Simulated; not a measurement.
Computed with DFT PBE, scalar-relativistic, plane waves, PAW. All cells share a 420 eV cutoff and Γ-centred k meshes spaced about 0.3 Å⁻¹ or finer (0.25 for metals, 2π included). No spin polarisation. Cell and atoms relax within the symmetry of the start, first on a coarse mesh.

One candidate of a structure search for BF was built on the sites of a database cell of BaSi (Cmcm), with a guessed size:

```cif
data_structure
_symmetry_space_group_name_H-M 'Cmcm'
_symmetry_Int_Tables_number 63
_cell_length_a 3.6412
_cell_length_b 8.7011
_cell_length_c 2.9776
_cell_angle_alpha 90.000
_cell_angle_beta 90.000
_cell_angle_gamma 90.000
_cell_volume 94.34
loop_
_atom_site_label
_atom_site_type_symbol
_atom_site_symmetry_multiplicity
_atom_site_Wyckoff_symbol
_atom_site_fract_x
_atom_site_fract_y
_atom_site_fract_z
_atom_site_occupancy
B1 B 4 c 0.50000 0.05714 0.75000 1
F1 F 4 c 0.50000 0.35989 0.75000 1
```

Task: Where does the relaxation end?

Result: It goes from Cmcm at 11.8 Å³/atom to Cmcm at 11.1 Å³/atom. Conventional cell: a = 2.435 Å, b = 11.857 Å, c = 3.085 Å. B has 2 F at 1.58 Å and 2 B at 1.74 Å; around F lie 2 B at 1.58 Å.

```cif
data_structure
_symmetry_space_group_name_H-M 'P 1'
_symmetry_Int_Tables_number 1
_cell_length_a 6.0521
_cell_length_b 6.0521
_cell_length_c 3.0855
_cell_angle_alpha 90.000
_cell_angle_beta 90.000
_cell_angle_gamma 156.791
_cell_volume 44.54
loop_
_atom_site_label
_atom_site_type_symbol
_atom_site_fract_x
_atom_site_fract_y
_atom_site_fract_z
_atom_site_occupancy
B1 B 0.53410 0.46590 0.25000 1
B2 B 0.46590 0.53410 0.75000 1
F1 F 0.11891 0.88109 0.25000 1
F2 F 0.88109 0.11891 0.75000 1
```

Task: How far does this end lie above the lowest BF cell of the search, and what is that cell?

Result: It lies 208 meV/atom above the lowest cell, which is no proven ground state. Space group P-1 (No. 2), triclinic, a = 3.102 Å, b = 4.904 Å, c = 6.884 Å, α = 88.0°, β = 79.8°, γ = 72.0°. B on its first site has 1 F at 1.34 Å and 3 B at 1.80 Å; B on its second site has 1 F at 1.31 Å and 2 B at 1.74–1.80 Å; F on its first site is surrounded by 1 B at 1.34 Å; around F on its second site lies 1 B at 1.31 Å. Counting F atoms around B (those within 1.25 times the shortest such distance or 1.15 times the sum of covalent radii), the guess's end has B 2 and the lowest cell has B 1. The guess's end holds B–B chains (shortest 1.74 Å); the lowest cell holds B–B nets (shortest 1.74 Å). The lowest cell has 12.3 Å³/atom and no gap on its mesh, against a gap of 1.52 eV for the guess's end.

Weakly bound directions are ill-defined at this level, which has no dispersion term (Cmcm, P-1), and this can change margins and order among such cells. Kohn–Sham gaps at this level usually fall short of measured ones. The guess's end is held by its symmetry and can be a saddle point. Some candidate types were left out of the draw beforehand, so a known form may be missing.

Timing: 3 of the runs behind this (inputs of 4 to 8 atoms; 1 unconverged or failed) lasted 32 s to 5.2 min of wall time each, on one thread of Intel Xeon Platinum 8375C (Ice Lake). Launch command: `dft run input.yaml --threads 1 --pin off --max-ram 2560MiB --backend cpu --events-out ev --progress --plain --runs-dir out`. The hosts were shared with other jobs. The program was a development build.
